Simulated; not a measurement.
Input

```yaml
crystal:
  lattice:
    - [2.4714932699, 0.0, 0.0]
    - [-1.2357466349, 2.140375957, 0.0]
    - [0.0, 0.0, 4.0178064736]
  atoms:
    - { symbol: Mn, position: [0.3333333333, 0.6666666667, 0.25], spin: 0.807 }
    - { symbol: Mn, position: [0.6666666667, 0.3333333333, 0.75], spin: -0.807 }
hamiltonian:
  xc: rpbe
  pseudopotentials:
    kind: paw
    paw:
      Mn: "pseudopotentials/Mn.paw"
basis:
  ecutwfc: 420
  fft_grid_basis: typed
kpoints:
  mp_grid: { grid: [24, 24, 13], shift: [0, 0, 0] }
magnetization:
  spin_polarized: true
scf:
  occupations: { method: fermi_dirac, width: 0.05 }
output:
  stress: true
  write_density: true
  write_potential: true
  elf: true
  volumetric_format: npy
```

Output

```
Engine: dft, aarch64-unknown-linux-gnu
Pseudopotentials: kind: paw
Pseudopotential: Mn, paw, valence charge 15, recommended cutoff 420 eV (normal) 
Functional definition: RPBE
  parameter kappa = 0.804
  parameter beta = 0.06672455060314922
  exchange = rpbe_x(kappa = kappa, mu = beta*pi^2/3)
  correlation = pbe_c(beta = beta)
Crystal: 2 atoms, lattice volume = 21.254 Å³
Basis set: ecut = 420 eV, 391 PW (Γ)
Bands: 20, of which v1, the nominal top of the filled ones, is band 15 counted from 1 (14 counted from 0)
Symmetry: 12 space group operations
Space group: P-6m2 (ITA 187), of the structure as read, at distance tolerance 2.8e-5 Å
Magnetic group: BNS 194.267 (UNI 1497), of the structure as read, at distance tolerance 2.8e-5 Å
k-points: 427 of 7488 (time reversal used)
Non-local potential: Mn, projectors of the file, l = 0: 3, l = 1: 2, l = 2: 3, l = 3: 1
PAW form: soft (Blöchl's): semilocal exchange-correlation on the pseudo side does not see the compensation charge
PAW frozen core: Mn, regenerated for the run's functional, and the local potential with it (the file was generated under x = pbe(κ = 0.804, μ = 0.2195149727645171), c = pbe(β = 0.06672455060314922))
PAW one-centre angular grid: Mn, 590 points (default); XC on 64 Gauss nodes
Initial density: superposition of atomic densities (chi_scale 0.1, normalization cell)
Starting moments: Σ|m| = 1.614 μB on 2 of 2 sites
Starting magnetic order: antiferromagnet; an inversion exchanges its spin sublattices: spin-degenerate at every k-point
Initial wavefunctions: pseudopotential atomic-orbital guess
Functional: x = rpbe, c = pbe(β = 0.06672455060314922)
SCF iter   1: F=—  HF=-7807.841289 eV  |F-HF|=—  |Δ(HF+E_count)|=         —  Δρ=1.08e-1 (↑1.08e-1 ↓1.08e-1)  dr2=4.50e0  dr2_m=8.24e-1  M=0.000 μB ∫|m|=0.374 μB  β_m=0.30  ethr=3.10e-3  ⟨swp⟩=3.5  Hψ=62380  notcnv=0
Mixer restart at iter 1: flushing history
SCF iter   2: F=—  HF=-7805.665379 eV  |F-HF|=—  |Δ(HF+E_count)|=    2.18e0  Δρ=5.17e-2 (↑5.17e-2 ↓5.17e-2)  dr2=8.41e-1  dr2_m=2.80e-1  M=-0.000 μB ∫|m|=0.506 μB  β_m=0.42  ethr=3.10e-3  ⟨swp⟩=3.5  Hψ=39038  notcnv=0  defer=226
SCF iter   3: F=—  HF=-7806.077008 eV  |F-HF|=—  |Δ(HF+E_count)|=   4.12e-1  Δρ=1.17e-2 (↑1.17e-2 ↓1.17e-2)  dr2=2.04e-2  dr2_m=1.09e-2  M=-0.000 μB ∫|m|=0.664 μB  β_m=0.60  ethr=2.80e-3  ⟨swp⟩=2.0  Hψ=26424  notcnv=0  defer=226
SCF iter   4: F=—  HF=-7806.648637 eV  |F-HF|=—  |Δ(HF+E_count)|=   5.72e-1  Δρ=6.56e-3 (↑6.56e-3 ↓6.56e-3)  dr2=2.25e-2  dr2_m=6.01e-4  M=0.000 μB ∫|m|=0.715 μB  β_m=0.80  ethr=6.80e-5  ⟨swp⟩=3.0  Hψ=41075  notcnv=0  defer=140
SCF iter   5: F=—  HF=-7806.751266 eV  |F-HF|=—  |Δ(HF+E_count)|=   1.03e-1  Δρ=2.44e-3 (↑2.41e-3 ↓2.44e-3)  dr2=2.83e-4  dr2_m=1.00e-3  M=-0.000 μB ∫|m|=0.761 μB  β_m=0.69  ethr=6.80e-5  ⟨swp⟩=2.7  Hψ=32541  notcnv=0  defer=140
SCF iter   6: F=—  HF=-7806.750165 eV  |F-HF|=—  |Δ(HF+E_count)|=         —  Δρ=2.91e-3 (↑2.91e-3 ↓2.84e-3)  dr2=6.56e-4  dr2_m=1.41e-3  M=0.000 μB ∫|m|=0.785 μB  β_m=0.69  ethr=9.43e-7  ⟨swp⟩=2.0  Hψ=33433  notcnv=0  defer=138
Mixer restart at iter 6: flushing history
SCF iter   7: F=—  HF=-7806.751781 eV  |F-HF|=—  |Δ(HF+E_count)|=   1.62e-3  Δρ=2.22e-3 (↑2.00e-3 ↓2.22e-3)  dr2=4.67e-4  dr2_m=6.83e-4  M=-0.000 μB ∫|m|=0.802 μB  β_m=0.84  ethr=9.43e-7  ⟨swp⟩=2.4  Hψ=34593  notcnv=0  defer=134
SCF iter   8: F=—  HF=-7806.752655 eV  |F-HF|=—  |Δ(HF+E_count)|=         —  Δρ=4.30e-3 (↑4.30e-3 ↓3.26e-3)  dr2=2.50e-3  dr2_m=2.00e-3  M=0.001 μB ∫|m|=0.851 μB  β_m=0.84  ethr=9.43e-7  ⟨swp⟩=2.6  Hψ=36252  notcnv=0  defer=136
Mixer restart at iter 8: flushing history
SCF iter   9: F=—  HF=-7806.754844 eV  |F-HF|=—  |Δ(HF+E_count)|=   2.19e-3  Δρ=4.56e-3 (↑4.56e-3 ↓4.37e-3)  dr2=1.40e-2  dr2_m=2.82e-5  M=-0.003 μB ∫|m|=0.846 μB  β_m=0.48  ethr=9.43e-7  ⟨swp⟩=2.9  Hψ=40034  notcnv=0  defer=132  recentre
SCF iter  10: F=—  HF=-7806.752435 eV  |F-HF|=—  |Δ(HF+E_count)|=   2.41e-3  Δρ=4.83e-3 (↑4.83e-3 ↓9.43e-4)  dr2=5.17e-3  dr2_m=1.29e-3  M=0.003 μB ∫|m|=0.869 μB  β_m=0.49  ethr=9.43e-7  ⟨swp⟩=2.8  Hψ=40177  notcnv=0  defer=124
SCF iter  11: F=—  HF=-7806.752291 eV  |F-HF|=—  |Δ(HF+E_count)|=   1.44e-4  Δρ=3.85e-3 (↑1.24e-3 ↓3.85e-3)  dr2=2.38e-3  dr2_m=1.06e-3  M=-0.002 μB ∫|m|=0.892 μB  β_m=0.02  ethr=9.43e-7  ⟨swp⟩=2.5  Hψ=36521  notcnv=0  defer=112
SCF iter  12: F=—  HF=-7806.751988 eV  |F-HF|=—  |Δ(HF+E_count)|=   3.02e-4  Δρ=1.74e-3 (↑1.61e-3 ↓1.74e-3)  dr2=6.07e-5  dr2_m=5.25e-4  M=-0.000 μB ∫|m|=0.892 μB  β_m=0.07  ethr=9.43e-7  ⟨swp⟩=2.0  Hψ=34114  notcnv=0  defer=114
SCF iter  13: F=—  HF=-7806.751949 eV  |F-HF|=—  |Δ(HF+E_count)|=   3.91e-5  Δρ=1.42e-3 (↑1.42e-3 ↓9.83e-4)  dr2=7.19e-5  dr2_m=2.72e-4  M=0.000 μB ∫|m|=0.941 μB  β_m=0.11  ethr=2.02e-7  ⟨swp⟩=2.2  Hψ=30490  notcnv=0  defer=114
SCF iter  14: F=—  HF=-7806.752075 eV  |F-HF|=—  |Δ(HF+E_count)|=   1.25e-4  Δρ=2.18e-4 (↑1.74e-4 ↓2.18e-4)  dr2=1.16e-5  dr2_m=1.56e-6  M=-0.000 μB ∫|m|=1.031 μB  β_m=0.24  ethr=2.02e-7  ⟨swp⟩=2.6  Hψ=33032  notcnv=0  defer=114
SCF iter  15: F=-7806.752087 eV  HF=-7806.752084 eV  |F-HF|=3.50e-6  |Δ(HF+E_count)|=   9.38e-6  Δρ=1.39e-4 (↑1.39e-4 ↓1.35e-4)  dr2=3.83e-6  dr2_m=1.73e-6  M=-0.000 μB ∫|m|=1.030 μB  β_m=0.62  ethr=3.86e-8  ⟨swp⟩=2.5  Hψ=29576  notcnv=0  defer=114
SCF iter  16: F=-7806.752089 eV  HF=-7806.752088 eV  |F-HF|=9.16e-7  |Δ(HF+E_count)|=   3.83e-6  Δρ=4.20e-5 (↑3.89e-5 ↓4.20e-5)  dr2=5.48e-7  dr2_m=1.08e-7  M=-0.000 μB ∫|m|=1.026 μB  β_m=0.77  ethr=1.28e-8  ⟨swp⟩=2.3  Hψ=25770  notcnv=0  defer=114
SCF iter  17: F=-7806.752089 eV  HF=-7806.752089 eV  |F-HF|=1.39e-8  |Δ(HF+E_count)|=   1.12e-6  Δρ=2.53e-5 (↑2.53e-5 ↓2.50e-5)  dr2=9.08e-9  dr2_m=1.17e-7  M=-0.000 μB ∫|m|=1.027 μB  β_m=0.85  ethr=1.83e-9  ⟨swp⟩=2.7  Hψ=30582  notcnv=0  defer=114
SCF iter  18: F=-7806.752089 eV  HF=-7806.752089 eV  |F-HF|=1.15e-9  |Δ(HF+E_count)|=   4.73e-8  Δρ=7.05e-6 (↑7.05e-6 ↓5.15e-6)  dr2=2.31e-9  dr2_m=6.63e-9  M=0.000 μB ∫|m|=1.025 μB  β_m=0.80  ethr=3.03e-11  ⟨swp⟩=2.9  Hψ=34330  notcnv=0  defer=114
SCF iter  19: F=-7806.752089 eV  HF=-7806.752089 eV  |F-HF|=1.62e-10  |Δ(HF+E_count)|=  8.40e-10  Δρ=8.01e-7 (↑8.01e-7 ↓4.75e-7)  dr2=1.97e-10  dr2_m=5.26e-11  M=0.000 μB ∫|m|=1.025 μB  ethr=7.71e-12  ⟨swp⟩=5.3  Hψ=96758  notcnv=0
SCF 1 converged in 19 iterations: F = -7806.752089 eV  dr2 = 1.97e-10
at 1 of the mixer's solves, the last at iteration 14, it left a direction of its history that read negative out of its fit and stepped the other way along it
SCF converged after 19 iterations
Magnetization: 0.0000 μB (15.0000 up, 15.0000 down)
Absolute magnetization: 1.0255 μB (∫|ρ↑−ρ↓|, with the PAW one-centre terms)
Spin contamination: 0.1953 ħ² per cell (⟨S²⟩ above its minimum at these occupations)
Per-site moments (μB) at R_I (Å): [(0.49049726886226996, 1.016440948605737), (-0.49049686935691816, 1.016440948605737)]
Free energy (F): -7806.752089 eV
Harris-Foulkes:  -7806.752089 eV  (|F-HF|=1.62e-10)
Internal energy: -7806.732633 eV  (E = F + TS)
E sigma→0 (E₀):  -7806.742361 eV
Entropy (-TS):   -0.019456 eV (-9.728 meV/atom)
Fermi energy:    20.582442 eV
--- Per-component energies (eV) ---
  E_band       = -304.457983
  E_kinetic    = 617.736954
  E_local      = -3099.155365  (includes V_loc(G=0)·N_el)
  E_nonlocal   = 471.056743
  E_hartree    = 1293.917561
  E_xc         = -232.119896
  E_vxc        = -297.176220  (∫ρ·V_xc dr)
  E_paw        = -2601.904467  (= ΣΔE_a)
  E_vpaw       = -584.754833  (= ΣTr[D̂ρ^β])
  E_aug_tail   = -0.000017  (compensation charges beyond the density's cutoff)
  E_ewald      = -4256.164770
  E_core_change = -0.099375  (= ΣΔE_core)
  E_smearing   = -0.019456  (= −TS)
  E_closure    = 0.000000  (closes the sum)
  Σ components = -7806.752089   (vs F -7806.752089, Δ=0.00e0)
--- Stress (GPa, compression-positive) ---
        9.591866       0.000000       0.000000
        0.000000       9.591866      -0.000000
        0.000000      -0.000000       8.501061
  P = ⅓ Tr σ = 9.2283 GPa (92.283 kbar)
--- Band table (eV; the first three rows and the last of 854) ---
  k-point 0 ↑: bands = ["-58.9111", "-58.3410", "-27.8141", "-27.2188", "-27.2188", "-26.7866", "-26.7187", "-26.7187", "12.2878", "16.0789", "19.5713", "19.5713", "19.5918", "20.1780", "20.1780", "20.6157", "20.6157", "21.2105", "22.3253", "22.3253"]
  k-point 1 ↑: bands = ["-58.9104", "-58.3417", "-27.8055", "-27.2185", "-27.2185", "-26.7959", "-26.7190", "-26.7190", "12.3518", "16.0703", "19.5524", "19.5524", "19.5659", "20.1410", "20.1410", "20.6783", "20.6783", "21.0294", "22.3236", "22.3236"]
  k-point 2 ↑: bands = ["-58.9086", "-58.3437", "-27.7806", "-27.2176", "-27.2176", "-26.8228", "-26.7199", "-26.7199", "12.5417", "16.0340", "19.4899", "19.5083", "19.5083", "20.0543", "20.0543", "20.5700", "20.8314", "20.8314", "22.3148", "22.3148"]
  k-point 426 ↓: bands = ["-58.7808", "-58.2332", "-27.6883", "-27.6315", "-27.6224", "-27.1395", "-27.0355", "-26.8143", "17.6745", "17.6940", "17.8648", "17.8885", "18.8189", "19.0965", "20.5562", "20.7375", "22.2790", "22.3745", "28.3436", "28.5064"]
```

The RPBE equation of state behind this (2 atoms in its input) took 58 s (wall time) on 2 threads (processor not recorded). The program was a development build.
